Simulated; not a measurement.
Input and command of a plane-wave DFT calculation:

```yaml
crystal:
  lattice:
    - [4.4860115916, 0.0, 0.0]
    - [0.0, 4.4860115916, 0.0]
    - [0.0, 0.0, 4.4860115916]
  atoms:
    - { symbol: Tl, position: [0.0, 0.0, 0.0] }
    - { symbol: I, position: [0.5, 0.5, 0.5] }
basis:
  ecutwfc: 420
kpoints:
  mp_grid: { grid: [4, 4, 4] }
hamiltonian:
  xc: pbesol
scf:
  occupations: { method: gaussian, width: 0.05 }
output:
  forces: true
  stress: true
  eigenvalues: true
```

```bash
dft run input.yaml --threads 1 --pin off --max-ram 1228MiB --backend cpu --events-out ev --progress --plain --runs-dir out
```

Processor: Arm Neoverse N1, 1 thread, on a host shared with other jobs.

**Question.** How long does it run, and how much memory does it take?

**Answer.** About 2.5 s on 1 thread of Arm Neoverse N1 (shared host), peak memory 0.3 GiB. It solves 19 bands at 10 k points (the mesh reduced by symmetry) with about 1791 plane waves, in 6 SCF iterations.
